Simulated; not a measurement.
Energy ranking of Bi2TeO4 structures

All numbers below come from DFT PBE, scalar-relativistic, plane waves, PAW. All cells share a 420 eV cutoff and Γ-centred k meshes spaced at most about 0.3 Å⁻¹ (about 0.25 or finer for metals, 2π included). No spin polarisation.

Energies over the elements count from the elements' standard structures at the same level (O₂ as a molecule), with no fitted energy shifts.

These are static total energies at zero pressure. Only the structures computed here compete, so a lower one can exist. No dispersion correction is applied, so the spacing and binding between layers, chains or molecules are poorly described (I4/mmm at 16.3 Å³/atom), and this can change margins and order among such cells. These runs have no spin–orbit coupling, which can matter for Bi and Te. The reference form of Te is held partly by dispersion forces, which this level lacks.

Invented guesses were relaxed alike, and ends that match in structure were merged. ΔE counts from the first row. Coordination counts O atoms around Bi and Te (those within 1.25 times the shortest such distance or 1.15 times the sum of covalent radii, 1.27 where that leaves under three; a plus sign parts nearer from farther groups; the shortest distance is added where it exceeds 1.18 times the sum of covalent radii). The ends were matched against large subsets of the Crystallography Open Database and the Materials Project, so a missing match doesn't prove that a structure is unreported.

| # | reached from | type and space group | atoms | Å³/atom | coordination | ΔE (meV/atom) | gap on mesh (eV) | in databases |
| --- | --- | --- | --- | --- | --- | --- | --- | --- |
| 1 | In2CuO4 type (I4/mmm) | I4/mmm (No. 139) | 7 | 16.3 | Bi 4+4, Te 4 | 0 | 0.00 | no match |
| 2 | random cell | I4mm (No. 107) | 7 | 21.4 | Bi 4, Te 4 | 36 | 0.00 | no match |
| 3 | Ce2SeF4 type (R-3m) | R-3m (No. 166) | 7 | 16.0 | Bi 4+3, Te 6 from 2.5 Å | 112 | 0.00 | no match |
| 4 | K2PdBr4 type (P4/mmm) | P4/mmm (No. 123) | 7 | 17.0 | Bi 8 from 2.7 Å, Te 4 | 327 | 0.00 | no match |
| 5 | K2NiF4 type (I4/mmm) | I4/mmm (No. 139) | 7 | 16.9 | Bi 1, Te 6 | 356 | 0.00 | no match |

The lowest: Space group I4/mmm (No. 139), tetragonal, a = 4.261 Å, c = 12.537 Å. Bi is surrounded by 4 O at 2.40 Å and 4 O at 2.95 Å; around Te lie 4 O at 2.13 Å; O on a site of symmetry mmm is surrounded by 2 Te at 2.13 Å and 4 Bi at 2.95 Å; O on a site of symmetry -4m2 has 4 Bi at 2.40 Å. Its energy over the elements is −0.85 eV/atom. Whether it is stable depends on the other phases of the system, which aren't compared here. An observed structure of this formula, if there is one, may be missing.

```
Bi Te O
1.0
    -2.13045    2.13045    6.26833
     2.13045   -2.13045    6.26833
     2.13045    2.13045   -6.26833
Bi Te O
2 1 4
Direct
  0.33762 0.33762 0.00000
  0.66238 0.66238 0.00000
  0.00000 0.00000 0.00000
  0.50000 0.00000 0.50000
  0.00000 0.50000 0.50000
  0.75000 0.25000 0.50000
  0.25000 0.75000 0.50000
```

The second: Space group I4mm (No. 107), tetragonal, a = 6.637 Å, c = 6.815 Å. Bi is surrounded by 4 O at 2.40 Å; around Te lie 4 O at 2.01 Å; around O lie 1 Te at 2.01 Å, 2 Bi at 2.40 Å and 2 O at 2.63 Å. Counting O atoms around Bi and Te, the first has Bi 4+4, Te 4 and the second has Bi 4, Te 4. Cells relaxed within their symmetry can be saddle points. Some types were kept out of the candidates beforehand, so the set may lack a known form.
